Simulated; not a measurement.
**CdO: rattling a relaxed structure**

The cell was reached from a generator's guess, though it ends in a space group that the Crystallography Open Database lists for this formula.

The calculation used DFT PBE, scalar-relativistic, plane waves, PAW. Settings: cutoff 420 eV, Γ-centred mesh 20×20×20 on the computed 2-atom cell, Gaussian smearing of 0.10 eV; no spin polarisation.

The cell below (2 atoms, space group Fm-3m (No. 225)) is relaxed within its symmetry.

```
CELL_PARAMETERS angstrom
0.00000 2.38395 2.38395
2.38395 0.00000 2.38395
2.38395 2.38395 0.00000
ATOMIC_POSITIONS crystal
Cd 0.00000 0.00000 0.00000
O 0.50000 0.50000 0.50000
```

For the test a repeat of it with 4 atoms (edges 3.37, 3.37, 5.84 Å) was strained at random (σ = 1.5 % a component), the atoms were moved at random (σ = 0.10 Å), and all was relaxed again on a coarse 8×8×8 mesh (in the run’s order of axes) with 0.20 eV smearing, with no symmetry imposed.

**Question.** Is the structure stable against such a distortion?

**Answer.** It returns, within 1 meV/atom of the unmoved cell on that mesh and with the same symmetry when read at 0.1 Å (I4/mmm at 0.01 Å, so small strains and shifts remain). No instability shows in this cell; modes of other wave vectors, which need another repeat, aren't tested.

Wall-clock times, where recorded: PBE single point (4 atoms), 2.9 s; PBE cell relaxation (2 runs, 2 to 4 atoms), 8.8 to 95 s each. They ran on one thread of Intel Xeon 6975P-C (Granite Rapids). Launch command: `dft run input.yaml --threads 1 --pin off --max-ram 2560MiB --backend cpu --events-out ev --progress --plain --runs-dir out`. This isn't a like-for-like benchmark. The hosts were shared, and the program was a development build.
